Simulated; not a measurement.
# Computed properties of LaY3N4 (ordering on wurtzite)

All numbers come from a PAW code. Simulation only: non-magnetic, and no claim that this is the phase found in nature.

The cell is an ordered 8-atom cell of LaY3N4 on the wurtzite lattice (Cm) (it has left that coordination); cell and atoms were relaxed with r2SCAN. Space group Cm (No. 8), monoclinic; a = 12.380 Å, b = 4.062 Å, c = 7.072 Å, β = 124.7° in the conventional setting, 18.28 Å³ an atom. Y has 4 N at 2.34–2.36 Å; Y has 5 N at 2.26–2.55 Å; N has 4 Y at 2.33–2.62 Å and 1 La at 2.47 Å; N has 4 Y at 2.36–2.41 Å and 1 La at 2.70 Å; Y has 5 N at 2.36–2.62 Å; La has 5 N at 2.38–2.70 Å; N has 2 Y at 2.26–2.37 Å and 2 La at 2.38 Å; N has 4 Y at 2.34–2.55 Å and 1 La at 2.52 Å.

```cif
data_structure
_symmetry_space_group_name_H-M 'Cm'
_symmetry_Int_Tables_number 8
_cell_length_a 12.3797
_cell_length_b 4.0619
_cell_length_c 7.0723
_cell_angle_alpha 90.000
_cell_angle_beta 124.684
_cell_angle_gamma 90.000
_cell_volume 292.44
loop_
_atom_site_label
_atom_site_type_symbol
_atom_site_symmetry_multiplicity
_atom_site_Wyckoff_symbol
_atom_site_fract_x
_atom_site_fract_y
_atom_site_fract_z
_atom_site_occupancy
Y1 Y 2 a 0.01699 0.00000 0.35036 1
Y2 Y 2 a 0.27701 0.00000 0.93899 1
N1 N 2 a 0.78729 0.00000 0.10992 1
N2 N 2 a 0.04028 0.00000 0.70489 1
Y3 Y 2 a 0.02977 0.50000 0.86302 1
La1 La 2 a 0.77500 0.00000 0.44657 1
N3 N 2 a 0.29667 0.00000 0.64034 1
N4 N 2 a 0.02698 0.50000 0.19590 1
```

Gaps on the r2SCAN cell, each the least over its mesh and the special points:
```csv
level,k mesh,gap (eV),kind,edges,least direct gap (eV),rough cost
PBE,8×8×4,1.30,indirect,Γ → C₂–Y₂ (0.20),1.55,70 core-seconds
PBE+SOC,8×8×4,1.28,indirect,Γ → C₂–Y₂ (0.21),1.48,9 core-minutes
r2SCAN,8×8×4,1.61,indirect,Γ → C₂–Y₂ (0.21),1.81,2.2 core-minutes
HSE06,4×4×4,2.16,indirect,Γ → C₂–Y₂ (0.21),2.38,15 core-minutes
PBE0,4×4×4,2.84,indirect,Γ → C₂–Y₂ (0.21),3.07,15 core-minutes
```
PBE, PBE+SOC: smearing of 0.02 eV; the others have fixed occupations.
Wave cutoffs: 420 eV, 500 eV (r2SCAN).
Points off the special ones are mesh points or PBE's searched band edges, reused at the other levels.
Costs come from shared machines and give only the order; PBE's includes the band path. The runs had 4 threads of Arm Neoverse V1, on a shared host.

With HSE06 the valence top lies at Γ and the conduction bottom at C₂–Y₂ (0.21 of the way from C₂), 2.16 eV higher; the smallest vertical gap, at C₂–Y₂ (0.21 of the way from C₂), is 2.38 eV. Spin-orbit coupling changes the PBE gap by -0.02 eV, to 1.28 eV.

r2SCAN covers 36 % of the step from PBE to HSE06, while HSE06 needs about 7 times r2SCAN's cost (on a coarser mesh). Spin-orbit coupling moves the least or the direct gap by up to 0.07 eV, so it is at the margin where a tenth of an eV counts. Among these functionals the gap stays indirect.

Only the levels marked +SOC include spin-orbit coupling.

The meshes of the hybrids are coarse, so their gaps aren't converged to the digits shown.
